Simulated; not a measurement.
An ordered 8-atom cell of InGaP₂ on the zincblende lattice (Cm), relaxed with r2SCAN. The symmetry is Cm (No. 8, monoclinic); conventional cell a = 13.289 Å, b = 4.004 Å, c = 6.978 Å, β = 99.8°, 22.87 Å³ an atom. Around Ga lie 4 P at 2.37–2.39 Å; around In lie 4 P at 2.53–2.55 Å; around Ga lie 4 P at 2.36–2.40 Å; around In lie 4 P at 2.53–2.56 Å; around P lie 2 Ga at 2.39 Å and 2 In at 2.55 Å; around P lie 2 Ga at 2.37 Å and 2 In at 2.53 Å; around P lie 3 Ga at 2.37–2.40 Å and 1 In at 2.56 Å; around P lie 1 Ga at 2.36 Å and 3 In at 2.53–2.54 Å.

```cif
data_structure
_symmetry_space_group_name_H-M 'P 1'
_symmetry_Int_Tables_number 1
_cell_length_a 6.9395
_cell_length_b 6.9395
_cell_length_c 6.9777
_cell_angle_alpha 99.389
_cell_angle_beta 99.389
_cell_angle_gamma 33.538
_cell_volume 182.93
loop_
_atom_site_label
_atom_site_type_symbol
_atom_site_fract_x
_atom_site_fract_y
_atom_site_fract_z
_atom_site_occupancy
Ga1 Ga 0.99793 0.99793 0.99365 1
In1 In 0.50225 0.50225 0.50533 1
Ga2 Ga 0.25285 0.25285 0.75541 1
In2 In 0.74721 0.74721 0.24346 1
P1 P 0.55273 0.55273 0.16872 1
P2 P 0.07203 0.07203 0.70774 1
P3 P 0.81670 0.81670 0.92344 1
P4 P 0.30830 0.30830 0.45225 1
```

The questions ask for values computed with an electronic-structure code on this geometry. No magnetic order and no zero-point or thermal motion; the cell was built from a prototype and may be hypothetical.

Task: Is there a gap with PBE, and of what kind?

Result: PBE gives a direct gap of 1.00 eV at Γ.

Task: What does PBE+SOC give for the gap (6×6×4 mesh)?

Result: PBE+SOC gives a direct gap of 0.99 eV at Γ. The gap differs by -0.01 eV from PBE's.

Task: How does the gap change from PBE to r2SCAN (6×6×4)?

Result: The r2SCAN gap is direct at Γ: 1.46 eV. The gap differs by +0.46 eV from PBE's.

Task: What does HSE06 give for the gap (4×4×2 mesh)?

Result: With HSE06 the gap is 1.86 eV and direct, at Γ. The gap differs by +0.86 eV from PBE's.

Task: How does the gap change from PBE to PBE0 (4×4×2)?

Result: PBE0 gives a direct gap of 2.51 eV at Γ. The gap differs by +1.51 eV from PBE's.

Task: What do these levels agree on?

Result: r2SCAN covers 54 % of the step from PBE to HSE06. Spin-orbit coupling moves the least or the direct gap by up to 0.01 eV, so it can be left out where a tenth of an eV counts. Among these functionals the gap stays direct.

Only the levels marked +SOC include spin-orbit coupling.

The meshes of the hybrids are coarse, so their gaps aren't converged to the digits shown.

Cost: 7 timed runs behind this (inputs of 8 atoms) took 32 s to 2.4 min of wall time each (median 78 s), on 2 threads of AMD EPYC 7R13 (Zen 3), plus one NVIDIA H100 GPU for 3 of the runs. Among them: PBE band structure, 32 s on 2 threads; r2SCAN single point, 36 s on 2 threads; PBE0 single point, 78 s on one NVIDIA H100 GPU, with 2 threads; HSE06 single point, 85 s on one NVIDIA H100 GPU, with 2 threads; PBE relaxation, 1.8 min on 2 threads; r2SCAN relaxation, 2.4 min on 2 threads. Launch command of the longest: `dft run input.yaml --threads 2 --pin off --max-ram 29491MiB --backend cpu --events-out ev --progress --plain --runs-dir out`. The times give a sense of scale, and aren't a controlled comparison. The hosts were shared with other jobs. The program was a development build.
